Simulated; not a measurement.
All numbers below come from DFT PBE, scalar-relativistic, plane waves, PAW. Settings: cutoff 420 eV, Γ-centred meshes spaced at most about 0.3 Å⁻¹, and about 0.25 Å⁻¹ or finer for metals (2π included), Gaussian smearing. No spin polarisation.

All energies are static (0 K, no zero-point motion).

Question: Order these relaxed structures of La2Hf2O by energy, lowest first, with the energy over the lowest of them.
A.

```
La Hf O
1.0
     2.43317   -6.03589    0.00000
     2.43317    6.03589    0.00000
     0.00000    0.00000    4.93513
La Hf O
2 2 1
Direct
  0.64730 0.35270 0.50000
  0.35270 0.64730 0.50000
  0.83503 0.16497 0.00000
  0.16497 0.83503 0.00000
  0.00000 0.00000 0.00000
```

B.

```
La Hf O
1.0
     3.49018    0.00000    0.00000
    -1.74509    3.02259    0.00000
     0.00000    0.00000   11.38468
La Hf O
2 2 1
Direct
  0.33333 0.66667 0.13550
  0.66667 0.33333 0.86450
  0.33333 0.66667 0.60025
  0.66667 0.33333 0.39975
  0.00000 0.00000 0.00000
```

C.

```
La Hf O
1.0
    -2.31148    2.31148    6.60690
     2.31148   -2.31148    6.60690
     2.31148    2.31148   -6.60690
La Hf O
2 2 1
Direct
  0.50000 0.00000 0.50000
  0.00000 0.50000 0.50000
  0.75000 0.25000 0.50000
  0.25000 0.75000 0.50000
  0.50000 0.50000 0.00000
```

Answer: B (0 meV/atom), A (304 meV/atom), C (799 meV/atom). Forms: B P-3m1; A Cmmm; C I4/mmm. Counting Hf or La atoms around O (for each partner element, those within 1.25 times its shortest distance or 1.15 times the sum of covalent radii, where it is the nearest in units of that sum or under 1.3): B has O 6; A has O 2; C has O 4. All come from invented guesses. Shaken at random and relaxed again, B came back. The lowest form computed isn't among them: it has space group P4/mmm (No. 123), 22.3 Å³/atom and lies 7 meV/atom below the best shown.

Spin–orbit coupling, which can matter for Hf, is left out. Cells without such a test can be saddle points. Some types were kept out of the candidates beforehand, so the set may lack a known form.
